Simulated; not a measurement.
**Calculated with an electronic-structure code: YAgGe, settings compared**

Input:

```yaml
crystal:
  lattice:
    - [3.558255, 6.163076, 0.0]
    - [-3.558255, 6.163076, 0.0]
    - [0.0, 0.0, 4.196937]
  atoms:
    - { symbol: Ag, position: [0.2498, 0.7502, 0.5] }
    - { symbol: Ag, position: [0.7502, 0.0, 0.5] }
    - { symbol: Ag, position: [0.0, 0.2498, 0.5] }
    - { symbol: Ge, position: [0.0, 0.0, 0.0] }
    - { symbol: Ge, position: [0.3333, 0.3334, 0.5] }
    - { symbol: Ge, position: [0.6667, 0.6666, 0.5] }
    - { symbol: "Y", position: [0.5825, 0.4175, 0.0] }
    - { symbol: "Y", position: [0.4175, 0.0, 0.0] }
    - { symbol: "Y", position: [0.0, 0.5825, 0.0] }
  symmetry: { tolerance: 0.0003 }
kpoints:
  mp_grid: { grid: [3, 3, 4], shift: [0, 0, 0] }
magnetization:
  spin_polarized: false
scf:
  occupations: { method: fermi_dirac }
hamiltonian:
  pseudopotentials: { kind: paw }
  xc: r2scan
basis:
  ecutwfc: 500
output:
  forces: true
  stress: true
  eigenvalues: true
```

Run with:

```bash
dft run input.yaml --threads 1 --pin off --max-ram 2560MiB --backend cpu --events-out ev --progress --plain --runs-dir out
```

Origin of the cell: a known structure type with other elements, at an estimated volume, so it need not be a known compound.

The smearing width isn't typed, so it takes its default of 0.1 eV.

Output of this run (shortened):

```
Warning: the atoms were moved onto the symmetric positions of the space group found under crystal.symmetry.tolerance 3.0e-4 (fractional; no operation is sought that the atoms, as they stand i […]
Pseudopotentials: kind: paw
Pseudopotential: Ag, paw, valence charge 19, recommended cutoff 500 eV (meta_gga), Ag.paw
Pseudopotential: Ge, paw, valence charge 14, recommended cutoff 500 eV (meta_gga), Ge.paw
Pseudopotential: Y, paw, valence charge 11, recommended cutoff 500 eV (meta_gga), Y.paw
Functional definition: r2SCAN
  exchange = r2scan_x(k0 = k0, k1 = k1, a1 = a1)
  correlation = r2scan_c
Crystal: 9 atoms, lattice volume = 184.076 Å³
Basis set: ecut = 500 eV, 4641 PW (Γ), exchange–correlation on 216×216×128 points (64 copies of the dense FFT grid, shifted against one another)
Bands: 80, of which v1, the nominal top of the filled ones, is band 66 counted from 1 (65 counted from 0)
[… 12 lines left out …]
Initial density: superposition of atomic densities (neutral atoms: chi_scale 0, normalization atom), corrected by the library's trained network
Functional: x = r2scan, c = r2scan; τ floored in thin density (d = 2e-4 eV/Å³)
SCF iter   1: F=—  HF=-47306.153097 eV  Δρ=9.26e-3  dr2=3.13e-1  dr2_τ=2.52e-2
SCF iter   2: F=—  HF=-47306.247573 eV  Δρ=5.18e-3  dr2=1.16e-1  dr2_τ=1.99e-3  defer=21
SCF iter   3: F=—  HF=-47306.232171 eV  Δρ=2.13e-3  dr2=2.11e-2  dr2_τ=5.52e-4  defer=21
SCF iter   4: F=—  HF=-47306.230373 eV  Δρ=6.29e-4  dr2=6.07e-4  dr2_τ=6.83e-5  defer=21
SCF iter   5: F=—  HF=-47306.230776 eV  Δρ=2.92e-4  dr2=1.90e-4  dr2_τ=6.36e-6  defer=21
SCF iter   6: F=—  HF=-47306.230885 eV  Δρ=1.08e-4  dr2=4.46e-5  dr2_τ=8.74e-7  defer=21
SCF iter   7: F=—  HF=-47306.230920 eV  Δρ=4.34e-5  dr2=6.50e-6  dr2_τ=1.33e-7  defer=21
SCF iter   8: F=—  HF=-47306.230920 eV  Δρ=1.66e-5  dr2=6.04e-7  dr2_τ=1.39e-8  defer=21
SCF iter   9: F=—  HF=-47306.230920 eV  Δρ=6.77e-6  dr2=2.47e-7  dr2_τ=4.40e-9
SCF iter  10: F=-47306.230920 eV  HF=-47306.230920 eV  Δρ=2.13e-6  dr2=1.63e-8  dr2_τ=2.50e-10
SCF 1 converged in 10 iterations: F = -47306.230920 eV  dr2 = 1.63e-8
SCF converged after 10 iterations
Free energy (F): -47306.230920 eV
Harris-Foulkes:  -47306.230920 eV  (|F-HF|=4.71e-9)
Internal energy: -47306.168198 eV  (E = F + TS)
E sigma→0 (E₀):  -47306.199559 eV
Entropy (-TS):   -0.062722 eV (-6.969 meV/atom)
Fermi energy:    13.531355 eV
--- Per-component energies (eV) ---
  E_band       = -1510.516397
  E_kinetic    = 2835.282341
  E_local      = -16787.049284  (includes V_loc(G=0)·N_el)
  E_nonlocal   = 1646.929665
  E_hartree    = 7378.905808
  E_xc         = -1253.433142
  E_vxc        = -1669.449774  (∫ρ·V_xc dr)
  E_paw        = -26389.626699  (= ΣΔE_a)
  E_vpaw       = -2399.867413  (= ΣTr[D̂ρ^β])
  E_aug_tail   = 0.000252  (compensation charges beyond the density's cutoff)
  E_vtau       = 105.838618  (kinetic-family band-sum trace: ∫τ·v_τ [+ j·A + Jᵃ·Aᵃ] dr)
  E_ewald      = -14731.930049
  E_core_change = -5.247090  (= ΣΔE_core)
  E_smearing   = -0.062722  (= −TS)
  Σ components = -47306.230920   (vs F -47306.230920, Δ=0.00e0)
--- Forces (eV/Å), atoms counted from 1 ---
  atom   1  Ag     0.020041    -0.000000     0.000000
[… 3 lines left out …]
  atom   5  Ge    -0.000000    -0.000000     0.000000
  atom   6  Ge    -0.000000     0.000000     0.000000
  atom   7  Y      0.030483     0.000000     0.000000
  atom   8  Y     -0.015242    -0.026399     0.000000
  atom   9  Y     -0.015242     0.026399     0.000000
  max |Σ_I F_I| component: 1.13e-16 eV/Å
--- Stress (GPa, compression-positive) ---
        0.714644       0.000000       0.000000
       -0.000000       0.714644       0.000000
        0.000000       0.000000       1.173049
  P = ⅓ Tr σ = 0.8674 GPa (8.674 kbar)
```

The same input was run again with these changes:

1. `scf.lower_state_search` default → light; `hamiltonian.xc` r2scan → revpbe
2. `scf.occupations.method` fermi_dirac → tetrahedron; `scf.algorithm` default → density_mixing
3. `kpoints.mp_grid.grid` [3, 3, 4] → [4, 4, 6]; `accuracy` default → high; `scf.occupations.method` fermi_dirac → methfessel_paxton; `scf.occupations.width` default → 0.15
4. `hamiltonian.hubbard` default → { sites: [{ species: "Y", l: d, u_eff: 2.0 }], double_counting: fll }

```json
{"run": "base", "end": "converged", "SCF iterations": "10", "P (GPa)": "0.87", "max force component (eV/Å)": "0.030", "moment (μB)": "–", "ΔE(σ→0) (meV/atom)": "0"}
{"run": "1", "end": "converged", "SCF iterations": "7", "P (GPa)": "3.90", "max force component (eV/Å)": "0.039", "moment (μB)": "–", "ΔE(σ→0) (meV/atom)": "–"}
{"run": "2", "end": "converged", "SCF iterations": "9", "P (GPa)": "0.94", "max force component (eV/Å)": "0.116", "moment (μB)": "–", "ΔE(σ→0) (meV/atom)": "0.76"}
{"run": "3", "end": "converged", "SCF iterations": "13", "P (GPa)": "0.87", "max force component (eV/Å)": "0.072", "moment (μB)": "–", "ΔE(σ→0) (meV/atom)": "-6.90"}
{"run": "4", "end": "converged", "SCF iterations": "11", "P (GPa)": "3.11", "max force component (eV/Å)": "0.093", "moment (μB)": "–", "ΔE(σ→0) (meV/atom)": "–"}
```

Energies are compared only where functional, datasets, charge and starting cell are the same.

Caveats of the base run: the k mesh is coarse if the cell is a metal.

Run 1: forces of this functional can be a tenth off on datasets made under PBE.
Run 2: forces and stress under tetrahedra may miss the slope of the energy.

Time of the base run: 26 s on 1 thread of Intel(R) Xeon(R) Platinum 8259CL CPU @ 2.50GHz (Skylake/Cascade Lake), on a shared host, peak memory 0.89 GiB, from the program's own first density.
